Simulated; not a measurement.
## ScB₂: from λ and ω_log to T_c, calculated with an electronic-structure code

Space group P6/mmm (No. 191), 3 atoms in the cell of the first input below: a = 3.144 Å, b = 3.144 Å, c = 3.520 Å, α = 90.00°, β = 90.00°, γ = 120.00°.

The cell was built from a prototype of a structure type listed for this compound, relaxed without spin–orbit coupling to zero pressure (pressure 0.0 GPa with this functional, without spin–orbit coupling). Functional: PBE.

Input:

```yaml
crystal:
  lattice:
    - [3.1437167449, 0.0, 0.0]
    - [-1.5718583725, 2.7225385634, 0.0]
    - [0.0, 0.0, 3.520283816]
  atoms:
    - { symbol: Sc, position: [0.0, 0.0, 0.0] }
    - { symbol: B, position: [0.3333333333, 0.6666666667, 0.5] }
    - { symbol: B, position: [0.6666666667, 0.3333333333, 0.5] }
basis:
  ecutwfc: 420
  ecutrho_ratio: 4
kpoints:
  mp_grid: { grid: [12, 12, 10] }
hamiltonian:
  xc: pbe
scf:
  occupations: { method: methfessel_paxton, width: 0.2 }
output: {}
phonons:
  supercell: [2, 2, 2]
  qpath:
    path:
      - [[0.0, 0.0, 0.0], [0.5, 0.0, 0.0], [0.33333333, 0.33333333, 0.0], [0.0, 0.0, 0.0], [0.0, 0.0, 0.5], [0.5, 0.0, 0.5], [0.33333333, 0.33333333, 0.5], [0.0, 0.0, 0.5]]
      - [[0.5, 0.0, 0.5], [0.5, 0.0, 0.0]]
      - [[0.33333333, 0.33333333, 0.5], [0.33333333, 0.33333333, 0.0]]
    npoints: 6
  electrical_resistivity: { mesh: [24, 24, 20], temperatures: [50, 100, 200, 300, 500] }
  superconductivity: { mesh: [24, 24, 20], eliashberg_equations: false }
```

```bash
dft run input.yaml --threads 8 --pin off --max-ram 15360MiB --backend cpu --events-out ev --progress --plain --runs-dir out
```

Time: 87 s on 8 threads of Arm Neoverse V1, on a shared host, peak memory 2.3 GiB.

On the finest mesh λ = 0.2992, ω_log = 53.579 meV, N(E_F) = 0.479 states per eV, spin and cell. λ by mesh: 24×24×20 0.299, 12×12×10 0.318, 6×6×5 0.288.

Q: What T_c does McMillan's formula in the Allen–Dynes form give for μ* = 0.10?

A: T_c = (ω_log/1.2) exp[−1.04(1+λ)/(λ − μ*(1+0.62λ))] = (621.76 K/1.2) × exp(−1.3512/0.1806) = 0.29 K. λ still moved by 6 % between the two finest meshes, so T_c isn't settled to the digits shown. By mesh, finest first, the same formula gives 0.29, 0.53, 0.20 K.

```
  μ*  McMillan (K)  Allen–Dynes with strong-coupling factors (K)
0.08          0.70                                          0.70
0.10          0.29                                          0.30
0.12          0.09                                          0.10
0.13          0.05                                          0.05
0.14          0.02                                          0.02
0.16          0.00                                          0.00
0.20          0.00                                          0.00
```

Caveats: small supercell, couplings not converged in it; with so small a supercell and a typed μ*, T_c can miss a measured one by a factor of two or more; λ is not converged in the mesh, and T_c depends on it steeply.
